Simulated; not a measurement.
**PaSi2 in the AlB2-type structure**

Computed with an electronic-structure code (plane waves, PAW, 420 eV cutoff): PBE, scalar-relativistic, collinear spin, 10×10×10 k-mesh, Gaussian smearing of 0.05 eV. The datasets are the program's generated set soft_2.

```
CELL_PARAMETERS angstrom
4.05020 0.00000 0.00000
-2.02510 3.50758 0.00000
0.00000 0.00000 3.92805
ATOMIC_POSITIONS crystal
Pa 0.00000 0.00000 0.00000
Si 0.33333 0.66667 0.50000
Si 0.66667 0.33333 0.50000
```

This is a trial structure made by placing the elements on a prototype's sites, so it needn't be the stable form.

Magnetic state: non-magnetic, site spin moments none.

The geometry was relaxed with PBE and stays fixed; the gap of the first row includes a band path, the others are on their meshes. A negative pressure means that the level wants a smaller cell.

| level | k-mesh | gap (eV) | P (GPa) | f electrons (Löwdin) | rough cost (core-min) |
| --- | --- | --- | --- | --- | --- |
| PBE | 10×10×10 | metal | 0.0 | 1.79 | – |

Problem. And under PBE with spin–orbit coupling, moments started along [001] (10×10×10): gap, pressure?

Solution. Gap zero (metallic), pressure -0.1 GPa; cost of the order of 60 core-seconds.

Problem. And under LDA (10×10×10): gap, pressure?

Solution. Gap zero (metallic), pressure -5.7 GPa.

Problem. And under PBEsol (10×10×10): gap, pressure?

Solution. Gap zero (metallic), pressure -3.7 GPa.

Problem. And under r²SCAN (10×10×10, 500 eV): gap, pressure?

Solution. Gap zero (metallic), pressure -1.2 GPa; cost roughly 18 core-seconds.

**Reading the ladder.**

To first order a pressure P at this geometry moves the equilibrium volume by ΔV/V ≈ P/B0, with B0 = 134 GPa from PBE's equation of state: r²SCAN −1.20/133.7 = −0.9 %, about 18.4 Å³/atom; PBEsol −3.68/133.7 = −2.8 %, about 18.1 Å³/atom; LDA −5.74/133.7 = −4.3 %, about 17.8 Å³/atom (from 18.60). These are estimates, not relaxations.

The pressures rise from LDA over PBEsol to PBE. The gradient terms favour an uneven density and so weaken the binding; PBEsol's are smaller than PBE's, and LDA has none.

The run wasn't fully tested for a lower electronic state.

Pressures are a third of the stress tensor's trace; costs are rough, on shared cores.
